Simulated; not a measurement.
Theory: DFT PBE, scalar-relativistic, plane waves, PAW, and for the lanthanide a 4f-in-core norm-conserving potential. All cells share a 690 eV cutoff and Γ-centred k meshes spaced at most about 0.3 Å⁻¹ (about 0.25 or finer for metals, 2π included). Spin is collinear.

Temperature and zero-point effects are left out.

Compare these two cells of TmCoAu3, each relaxed at this level.

A. (parallel moments up to 2.1 μB)

Space group P4/mmm (No. 123). a = 5.232 Å, b = 5.232 Å, c = 5.217 Å, α = 90.00°, β = 90.00°, γ = 90.00°
```tsv
atom	site	symmetry	x	y	z
Tm	1c	4/mmm	0.5000	0.5000	0.0000
Co	1b	4/mmm	0.0000	0.0000	0.5000
Au	2e	mmm.	0.5000	0.0000	0.5000
Au	1d	4/mmm	0.5000	0.5000	0.5000
```

B. (parallel moments up to 2.3 μB)

Space group Pm-3m (No. 221). a = 5.305 Å, b = 5.305 Å, c = 5.305 Å, α = 90.00°, β = 90.00°, γ = 90.00°
```
atom  site  symmetry       x       y       z
  Tm    1b      m-3m  0.5000  0.5000  0.5000
  Co    1a      m-3m  0.0000  0.0000  0.0000
  Au    3c    4/mm.m  0.5000  0.0000  0.5000
```

**Question.** Which would you expect to be lower, and how large is the difference?

**Answer.** A is lower, by 0.39 eV/atom. A has space group P4/mmm (No. 123), 28.6 Å³/atom and no gap on its mesh; B has the antiperovskite type, space group Pm-3m (No. 221), 29.9 Å³/atom and no gap. Counting all near atoms (those within 1.25 times the shortest distance at each site; a plus sign parts nearer from farther groups; a slash parts the counts of unlike sites), A has Tm 2, Co 4, Au 4/6 and B has Tm 6, Co 12+8, Au 2. The denser one is the lower, and pressure would at first widen the difference. Even the lower one lies +0.55 eV/atom against the reference forms of the elements (uncorrected), so neither is stable at this level. Both come from invented guesses. The lowest form computed isn't among them: it has the antiperovskite type, space group Pm-3m (No. 221), 21.7 Å³/atom and lies 0.45 eV/atom below the best shown.

Spin–orbit coupling, which can matter for Au, is left out. Another magnetic order may lie lower. Cells relaxed within their symmetry can be saddle points. Some types were kept out of the candidates beforehand, so the set may lack a known form.

The lanthanide is trivalent by construction, without f bands, f moments or other valences.
